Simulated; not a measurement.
What a trial cell of InCl3 relaxes into

These are results of DFT PBE, scalar-relativistic, plane waves, PAW, not measurements. Cutoff 420 eV, Γ-centred k mesh, Gaussian smearing, no spin polarisation in the final step.

InCl3 was placed on the Cu3Au (L1_2) structure type (Pm-3m, No. 221), with In in place of Au, Cl in place of Cu, at a guessed volume.

```
In Cl
1.0
     5.12240    0.00000    0.00000
     0.00000    5.12240    0.00000
     0.00000    0.00000    5.12240
In Cl
1 3
Direct
  0.00000 0.00000 0.00000
  0.00000 0.50000 0.50000
  0.50000 0.00000 0.50000
  0.50000 0.50000 0.00000
```

Cell and atoms relax at zero pressure; the relaxation can't lower the symmetry of the start.

Energies over the elements count from the elements' standard structures at the same level (Cl₂ as a molecule), with no empirical corrections.

Question: Describe the relaxed structure.

Answer: It keeps Pm-3m (No. 221). The result has the Cu3Au (L1_2) structure. Conventional cell: a = 4.485 Å. Around In lie 12 Cl at 3.17 Å; Cl is coordinated by 4 In at 3.17 Å and 8 Cl at 3.17 Å.

```cif
data_structure
_symmetry_space_group_name_H-M 'Pm-3m'
_symmetry_Int_Tables_number 221
_cell_length_a 4.4850
_cell_length_b 4.4850
_cell_length_c 4.4850
_cell_angle_alpha 90.000
_cell_angle_beta 90.000
_cell_angle_gamma 90.000
_cell_volume 90.21
loop_
_atom_site_label
_atom_site_type_symbol
_atom_site_symmetry_multiplicity
_atom_site_Wyckoff_symbol
_atom_site_fract_x
_atom_site_fract_y
_atom_site_fract_z
_atom_site_occupancy
In1 In 1 a 0.00000 0.00000 0.00000 1
Cl1 Cl 3 c 0.00000 0.50000 0.50000 1
```

Question: What are its volume, energy, density and gap?

Answer: The volume per atom is 22.55 Å³, the density is 4.07 g/cm³ and the energy over the elements is -0.15 eV/atom. The gap on the 10×10×10 mesh is 0 eV (a metal).

The final run used a 10×10×10 mesh on its 4-atom cell and 0.10 eV smearing. The k mesh leaves about 4 meV/atom of noise in metals. A structure relaxed within its symmetry needn't be a true minimum.

Cost: 3 runs of about 1.5 core-minutes in all, on Arm Neoverse V1 (shared hosts).